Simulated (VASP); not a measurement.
# AlFe in VASP: relaxation of the atoms with PBE

Aim: the relaxation of the atoms of AlFe with PBE.

All numbers are computed with VASP 6.6.1; they aren't measurements. Logs are shortened: lines on timing, memory, paths and dates and some standing lists are left out, and cuts for length are marked.

### Step 1. The slab as given

The cell holds a slab with vacuum, 12 atoms: a = 2.868 Å, b = 4.056 Å, c = 24.141 Å, α = 90.00°, β = 90.00°, γ = 90.00°.

The cell was built by a generator and needn't be a form met in nature.

### Step 2. Relaxation of the atoms, PBE

INCAR

```
PREC     = Accurate       # precision mode
ENCUT    = 520            # plane-wave cutoff, eV
EDIFF    = 1E-7           # SCF threshold, eV
ISMEAR   = 1              # smearing method
SIGMA    = 0.1            # smearing width, eV
LREAL    = False          # projectors in reciprocal space
LASPH    = True           # aspherical terms in the spheres
NELM     = 120            # most SCF steps
ALGO     = Normal         # electronic algorithm
ISIF     = 2              # what is computed and relaxed
LWAVE    = False          # write WAVECAR
LCHARG   = False          # write CHGCAR
LDIPOL   = True         
IDIPOL   = 3            
DIPOL    = 0.5 0.5 0.500
GGA      = PE             # functional
IBRION   = 2              # ionic algorithm
NSW      = 90             # ionic steps
EDIFFG   = -0.01          # ionic threshold
KPAR     = 4
```

KPOINTS

```
Automatic mesh
0
Gamma
  13 10 1
```

POSCAR

```
AlFe
1.0
    2.8682400000      0.0000000000      0.0000000000
    0.0000000000      4.0563038900      0.0000000000
    0.0000000000      0.0000000000     24.1407433200
Fe Al
6 6
Direct
    0.0000000000      0.0000000000      0.2899662200
    0.0000000000      0.5000000000      0.3739805700
    0.0000000000      0.0000000000      0.4579949200
    0.0000000000      0.5000000000      0.5420050800
    0.0000000000      0.0000000000      0.6260194300
    0.0000000000      0.5000000000      0.7100337800
    0.5000000000      0.5000000000      0.2899662200
    0.5000000000      0.0000000000      0.3739805700
    0.5000000000      0.5000000000      0.4579949200
    0.5000000000      0.0000000000      0.5420050800
    0.5000000000      0.5000000000      0.6260194300
    0.5000000000      0.0000000000      0.7100337800
```

Potentials or basis: VASP PAW PBE potentials, release 64 (Fe, Al).

Run with:

```sh
$ cat potpaw_PBE.64/Fe/POTCAR potpaw_PBE.64/Al/POTCAR > POTCAR
$ mpirun -np 4 vasp_std > vasp.out
```

OUTCAR:

```text
PREC = Accurate
   ENCUT = 520
   EDIFF = 1E-7
   ISMEAR = 1
   LREAL = False
   LASPH = True
   NELM = 120
   ISIF = 2
   GGA = PE
   IBRION = 2
   NSW = 90
   EDIFFG = -0.01

 ion  position               nearest neighbor table
   1  0.000  0.000  0.290-   7 2.48   7 2.48   7 2.48   7 2.48   8 2.48   8 2.48   2 2.87   2 2.87

   2  0.000  0.500  0.374-   8 2.48   8 2.48   8 2.48   8 2.48   9 2.48   9 2.48   7 2.48   7 2.48
                             3 2.87   3 2.87   1 2.87   1 2.87
   3  0.000  0.000  0.458-  10 2.48  10 2.48   9 2.48   9 2.48   9 2.48   9 2.48   8 2.48   8 2.48
                             4 2.87   4 2.87   2 2.87   2 2.87
   4  0.000  0.500  0.542-   9 2.48   9 2.48  10 2.48  10 2.48  10 2.48  10 2.48  11 2.48  11 2.48
                             3 2.87   3 2.87   5 2.87   5 2.87
   5  0.000  0.000  0.626-  11 2.48  11 2.48  11 2.48  11 2.48  10 2.48  10 2.48  12 2.48  12 2.48
                             4 2.87   4 2.87   6 2.87   6 2.87
   6  0.000  0.500  0.710-  12 2.48  12 2.48  12 2.48  12 2.48  11 2.48  11 2.48   5 2.87   5 2.87

   7  0.500  0.500  0.290-   1 2.48   1 2.48   1 2.48   1 2.48   2 2.48   2 2.48   8 2.87   8 2.87

   8  0.500  0.000  0.374-   2 2.48   2 2.48   2 2.48   2 2.48   3 2.48   3 2.48   1 2.48   1 2.48
                             9 2.87   9 2.87   7 2.87   7 2.87
   9  0.500  0.500  0.458-   4 2.48   4 2.48   3 2.48   3 2.48   3 2.48   3 2.48   2 2.48   2 2.48
                            10 2.87  10 2.87   8 2.87   8 2.87
  10  0.500  0.000  0.542-   3 2.48   3 2.48   4 2.48   4 2.48   4 2.48   4 2.48   5 2.48   5 2.48
                             9 2.87   9 2.87  11 2.87  11 2.87
  11  0.500  0.500  0.626-   5 2.48   5 2.48   5 2.48   5 2.48   4 2.48   4 2.48   6 2.48   6 2.48
                            10 2.87  10 2.87  12 2.87  12 2.87
  12  0.500  0.000  0.710-   6 2.48   6 2.48   6 2.48   6 2.48   5 2.48   5 2.48  11 2.87  11 2.87

  LATTYP: Found a simple orthorhombic cell.
 ALAT       =     2.8682400000
 B/A-ratio  =     1.4142135560
 C/A-ratio  =     8.4165702033

  Lattice vectors:

 A1 = (   2.8682400000,   0.0000000000,   0.0000000000)
 A2 = (   0.0000000000,   4.0563038900,   0.0000000000)
 A3 = (   0.0000000000,   0.0000000000,  24.1407433200)

Analysis of symmetry for initial positions (statically):
=====================================================================
 Subroutine PRICEL returns:
 Original cell was already a primitive cell.

 Routine SETGRP: Setting up the symmetry group for a
 simple orthorhombic supercell.

 Subroutine GETGRP returns: Found  8 space group operations
 (whereof  4 operations were pure point group operations)
 out of a pool of  8 trial point group operations.

The static configuration has the point symmetry C_2v.
 The point group associated with its full space group is D_2h.

Analysis of symmetry for dynamics (positions and initial velocities):
=====================================================================
 Subroutine PRICEL returns:
 Original cell was already a primitive cell.

 Routine SETGRP: Setting up the symmetry group for a
 simple orthorhombic supercell.

 Subroutine GETGRP returns: Found  8 space group operations
 (whereof  4 operations were pure point group operations)
 out of a pool of  8 trial point group operations.

The dynamic configuration has the point symmetry C_2v.
 The point group associated with its full space group is D_2h.

 Subroutine INISYM returns: Found  8 space group operations
 (whereof  4 operations are pure point group operations),
 and found     1 'primitive' translations

----------------------------------------------------------------------------------------

                                     Primitive cell

  volume of cell :     280.8643

  direct lattice vectors                    reciprocal lattice vectors
     2.868240000  0.000000000  0.000000000     0.348645859  0.000000000  0.000000000
     0.000000000  4.056303890  0.000000000     0.000000000  0.246529853  0.000000000
     0.000000000  0.000000000 24.140743320     0.000000000  0.000000000  0.041423745

  length of vectors
     2.868240000  4.056303890 24.140743320     0.348645859  0.246529853  0.041423745

  position of ions in fractional coordinates (direct lattice)
     0.000000000  0.000000000  0.289966220
     0.000000000  0.500000000  0.373980570
     0.000000000  0.000000000  0.457994920
[... 77 lines left out ...]
 [... further k-points ...]
   k-points           NKPTS =     42   k-points in BZ     NKDIM =     42   number of bands    NBANDS=     40
   number of dos      NEDOS =    301   number of ions     NIONS =     12
   total plane-waves  NPLWV = 129600
   dimension x,y,z NGX =    24 NGY =   30 NGZ =  180
   dimension x,y,z NGXF=    48 NGYF=   60 NGZF=  360
   ions per type =               6   6
   NGX,Y,Z   is equivalent  to a cutoff of  13.91, 12.30, 12.40 a.u.
   NGXF,Y,Z  is equivalent  to a cutoff of  27.82, 24.59, 24.79 a.u.
 SYSTEM =  unknown system
   PREC   = accura    normal or accurate (medium, high low for compatibility)
   ISTART =      0    job   : 0-new  1-cont  2-samecut
   ICHARG =      2    charge: 1-file 2-atom 10-const
   ISPIN  =      1    spin polarized calculation?
   LNONCOLLINEAR =      F non collinear calculations
   LSORBIT =      F    spin-orbit coupling
   LASPH  =      T    aspherical Exc in radial PAW
   ENCUT  =  520.0 eV  38.22 Ry    6.18 a.u.   5.33  7.54 44.89*2*pi/ulx,y,z
   NELM   =    120;   NELMIN=  2; NELMDL= -5     # of ELM steps
   EDIFF  = 0.1E-06   stopping-criterion for ELM
   LREAL  =      F    real-space projection
   EDIFFG = -.1E-01   stopping-criterion for IOM
   NSW    =     90    number of steps for IOM
   IBRION =      2    ionic relax: 0-MD 1-quasi-New 2-CG
   NFREE  =      1    steps in history (QN), initial steepest desc. (CG)
   ISIF   =      2    stress and relaxation
   ISYM   =      2    0-nonsym 1-usesym 2-fastsym
   POTIM  = 0.5000    time-step for ionic-motion
   TEBEG  =    0.0;   TEEND  =   0.0 temperature during run
   PSTRESS=    0.0 pullay stress
   NELECT =      66.0000    total number of electrons
   NUPDOWN=      -1.0000    fix difference up-down
   EMIN   =  10.00;   EMAX   =-10.00  energy-range for DOS
   EFERMI =   0.00;   METHOD = LEGACY
   ISMEAR =     1;   SIGMA  =   0.10  broadening in eV -4-tet -1-fermi 0-gaus
   EFERMI_NEDOS =   21; number of points for ismear=-14 and -15
   IALGO  =     38    algorithm
   IMIX   =      4    mixing-type and parameters
     AMIX     =   0.40;   BMIX     =  1.00
     AMIX_MAG =   1.60;   BMIX_MAG =  1.00
  volume/ion in A,a.u.               =      23.41       157.95
  Fermi-wavevector in a.u.,A,eV,Ry     =   1.010239  1.909074 13.885860  1.020582
  Thomas-Fermi vector in A             =   2.143216
   LORBIT       =      0    0 simple, 1 ext, 2 COOP (PROOUT), +10 PAW based schemes
   GGA     = PE    functional components
   LHFCALC =     F    Hartree Fock is set to
   AEXX    =    0.0000 exact exchange contribution
   IVDW    =     0    specifies the selected vdW correction
   LEPSILON=     F    determine dielectric tensor
   LRPA    =     F    only Hartree local field effects (RPA)
 conjugate gradient relaxation of ions
 non-spin polarized calculation
 Methfessel and Paxton  Order N= 1 SIGMA  =   0.10
  energy-cutoff  :      520.00
  volume of cell :      280.86
 maximum number of plane-waves:      7603
 NGX is ok and might be reduce to    24
   NGX = 11   NGY = 15   NGZ = 89

--------------------------------------- Ionic step        1  -------------------------------------------

 number of electron      65.9999977 magnetization

 Free energy of the ion-electron system (eV)
  ---------------------------------------------------
  ext. energy  EPLUGINS =         0.00000000
  ---------------------------------------------------
  free energy    TOTEN  =       -72.22656396 eV

  energy without entropy =      -72.22466389  energy(sigma->0) =      -72.22593061

------------------------ aborting loop because EDIFF is reached ----------------------------------------

  FORCE on cell =-STRESS in cart. coord.  units (eV):
  Direction    XX          YY          ZZ          XY          YZ          ZX
  --------------------------------------------------------------------------------------
  -------------------------------------------------------------------------------------
  Total       -3.9484133     -3.2443024     -0.4230852      0.0000000      0.0000000      0.0000000
  in kB      -22.5235364    -18.5069693     -2.4134695      0.0000000      0.0000000      0.0000000
  external PRESSURE =     -14.4813251 kB  Pullay stress =       0.0000000 kB
[... 211 lines left out ...]
  FREE ENERGIE OF THE ION-ELECTRON SYSTEM (eV)
  ---------------------------------------------------
  free  energy   TOTEN  =       -72.2404907460 eV

  energy  without entropy=      -72.2370971344  energy(sigma->0) =      -72.23935954

 dipolmoment           0.000000      0.000000     -0.000000 electrons x Angstroem

--------------------------------------- Ionic step        6  -------------------------------------------

 number of electron      65.9999988 magnetization

------------------------ aborting loop because EDIFF is reached ----------------------------------------
[... 133 lines left out ...]
--------------------------------------- Ionic step        9  -------------------------------------------

 number of electron      65.9999985 magnetization

 dipolmoment           0.000000      0.000000      0.000000 electrons x Angstroem

 Free energy of the ion-electron system (eV)
  ---------------------------------------------------
  ext. energy  EPLUGINS =         0.00000000
  ---------------------------------------------------
  free energy    TOTEN  =       -72.24318181 eV

  energy without entropy =      -72.24020628  energy(sigma->0) =      -72.24218997

 E-fermi :   1.8034     XC(G=0):  -6.9795

 val. band max:        1.7998884593   @ k =   0.1538   0.4000   0.0000
 cond. band min:       1.8052609028   @ k =   0.3077   0.1000   0.0000
 fundamental gap:      0.0053724434
 Fermi energy:         1.8033671237

 k-point     1 :       0.0000    0.0000    0.0000
  band No.  band energies     occupation
      1      -8.3080      2.00000
      2      -7.6455      2.00000
      3      -6.5893      2.00000
      4      -5.3146      2.00000
      5      -3.9434      2.00000
      6      -3.0668      2.00000
[... 1021 lines left out ...]
     39       3.2649     -0.00000
     40       3.3554     -0.00000

 [... further k-points ...]

------------------------ aborting loop because EDIFF is reached ----------------------------------------

 vacuum level on the upper side and lower side of the slab       (xc-potential included)        -0.010        -0.010

  FORCE on cell =-STRESS in cart. coord.  units (eV):
  Direction    XX          YY          ZZ          XY          YZ          ZX
  --------------------------------------------------------------------------------------
  -------------------------------------------------------------------------------------
  Total       -4.1816514     -3.0868202      0.0517647      0.0000000      0.0000000      0.0000000
  in kB      -23.8540322    -17.6086191      0.2952890      0.0000000      0.0000000      0.0000000
  external PRESSURE =     -13.7224541 kB  Pullay stress =       0.0000000 kB
[... 27 lines left out ...]
  FREE ENERGIE OF THE ION-ELECTRON SYSTEM (eV)
  ---------------------------------------------------
  free  energy   TOTEN  =       -72.2431818147 eV

  energy  without entropy=      -72.2402062782  energy(sigma->0) =      -72.24218997

 reached required accuracy - stopping structural energy minimisation

 vacuum level on the upper side and lower side of the slab         6.473         6.473
```

Run time: 15 min. Hardware: 4 MPI ranks of Intel Xeon Platinum 8488C (Sapphire Rapids), shared host; peak memory 0.62 GiB.

What came out:

```yaml
Free_energy: -72.2432 eV
Energy_gained_by_relaxing: 1.4 meV/atom
Ionic_steps: 9
Largest_force_after_relaxing: 0.010 eV/Å
Band_gap_on_the_k_mesh: none (metal or under the smearing width)
```

Forces in eV/Å, atoms in the order of the input:
```
Fe   0.000  0.000 -0.005
Fe   0.000  0.000 -0.006
Fe   0.000  0.000  0.010
Fe   0.000  0.000 -0.010
Fe   0.000  0.000  0.006
Fe   0.000  0.000  0.005
Al   0.000  0.000 -0.003
Al   0.000  0.000  0.006
Al   0.000  0.000  0.000
Al   0.000  0.000  0.000
Al   0.000  0.000 -0.006
Al   0.000  0.000  0.003
```

The path:
```
step  energy change (eV)  largest force (eV/Å)  pressure (GPa)
   1              0.0000                0.1980           -1.45
   2             -0.0073                0.1349           -1.44
   3             -0.0110                0.1051           -1.42
   4             -0.0134                0.0573           -1.41
   5             -0.0139                0.0766           -1.40
   6             -0.0148                0.0370           -1.40
   7             -0.0150                0.0473           -1.41
   8             -0.0156                0.0386           -1.40
   9             -0.0166                0.0096           -1.37
```

Final structure:
```
Fe Al
1.0
     2.86824    0.00000    0.00000
     0.00000    4.05630    0.00000
     0.00000    0.00000   24.14074
Fe Al
6 6
Direct
  0.00000 0.00000 0.29204
  0.00000 0.50000 0.37367
  0.00000 0.00000 0.45829
  0.00000 0.50000 0.54171
  0.00000 0.00000 0.62633
  0.00000 0.50000 0.70796
  0.50000 0.50000 0.28813
  0.50000 0.00000 0.37497
  0.50000 0.50000 0.45767
  0.50000 0.00000 0.54233
  0.50000 0.50000 0.62503
  0.50000 0.00000 0.71187
```

Levels at points of the mesh, in eV from the Fermi level:
| k point | band 31 | band 32 | band 33 | band 34 | band 35 | band 36 |
| --- | --- | --- | --- | --- | --- | --- |
| (0.00, 0.00, 0.00) | -0.10 | -0.04 | -0.04 | 0.03 | 0.04 | 0.08 |
| (0.00, 0.50, 0.00) | -0.08 | -0.08 | 0.13 | 0.13 | 0.24 | 0.24 |
